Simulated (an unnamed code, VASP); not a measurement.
One calculation of AlGaN2, two programs

File INCAR:

```
PREC = Accurate ; ENCUT = 520
EDIFF = 1E-6 ; ISMEAR = -1
SIGMA = 0.02 ; LREAL = F
LASPH = T ; NELM = 100
ALGO = Fast ; ISIF = 2
LWAVE = F ; LCHARG = F
GGA = PE ; NBANDS = 21
```

Contents of KPOINTS:

```
regular mesh
0
Gamma
  10 10 10
```

The input POSCAR:

```
AlGaN2
1.0
    1.5677238935      0.9051258119      5.2691580437
   -1.5677238935      0.9051258119      5.2691580437
    0.0000000000     -1.8102516238      5.2691580437
Al Ga N
1 1 2
Direct
    0.9997323909     -0.0002676091     -0.0002676091
    0.4992463251      0.4992463251      0.4992463251
    0.3728488181      0.3728488181      0.3728488181
    0.8781724659      0.8781724659      0.8781724659
```

Input for the unnamed code:

```yaml
crystal:
  lattice:
    - [1.5677238935, 0.9051258119, 5.2691580437]
    - [-1.5677238935, 0.9051258119, 5.2691580437]
    - [0.0, -1.8102516238, 5.2691580437]
  atoms:
    - { symbol: Al, position: [0.9997323909, -0.0002676091, -0.0002676091] }
    - { symbol: Ga, position: [0.4992463251, 0.4992463251, 0.4992463251] }
    - { symbol: "N", position: [0.3728488181, 0.3728488181, 0.3728488181] }
    - { symbol: "N", position: [0.8781724659, 0.8781724659, 0.8781724659] }
kpoints:
  mp_grid: { grid: [10, 10, 10] }
  band_path:
    path:
      - [0.0, 0.0, 0.0]
      - [-0.5, -0.5, -0.5]
      - [-0.5, -0.1875000281, -0.8124999719]
      - [-0.1875000281, 0.1875000281, -0.5]
      - [0.0, 0.0, -0.5]
      - [0.0, 0.343750014, -0.343750014]
      - [-0.343750014, 0.0, -0.656249986]
      - [-0.5, 0.0, -0.5]
    npoints: 1
hamiltonian:
  xc: pbe
scf:
  occupations: { method: fermi_dirac, width: 0.02 }
  n_extra_bands: 5
output:
  forces: true
  stress: true
  eigenvalues: true
```

Change from the starting cell: uniaxial_z strain +2.9%.

Alike in both runs: task single point; functional PBE; k mesh 10 × 10 × 10; occupations fermi-dirac, width 0.02 eV; no spin polarisation.

```csv
,VASP,unnamed code
version,VASP 6.6.1,unnamed code
potentials or method,"VASP PAW PBE potentials, release 64 (Al, Ga_d, N)","plane waves, PAW"
plane-wave cutoff (eV),520,420
valence electrons in the cell,26,26
```

```csv
,VASP,unnamed code,unnamed code less VASP
gap on the k mesh at the Fermi level (eV),2.42,2.41,-0.006
pressure (GPa),-0.2,-0.1,+0.10
largest component of the traceless stress (GPa),6.39,6.38,-0.013
rms of the force components (eV/Å),0.040,0.034,-0.0063
```

Atom by atom the forces differ by 0.008 eV/Å (rms over components). The functional is the same, so the differences come from potentials, cutoffs and numerics.

A k mesh can miss the band edges.
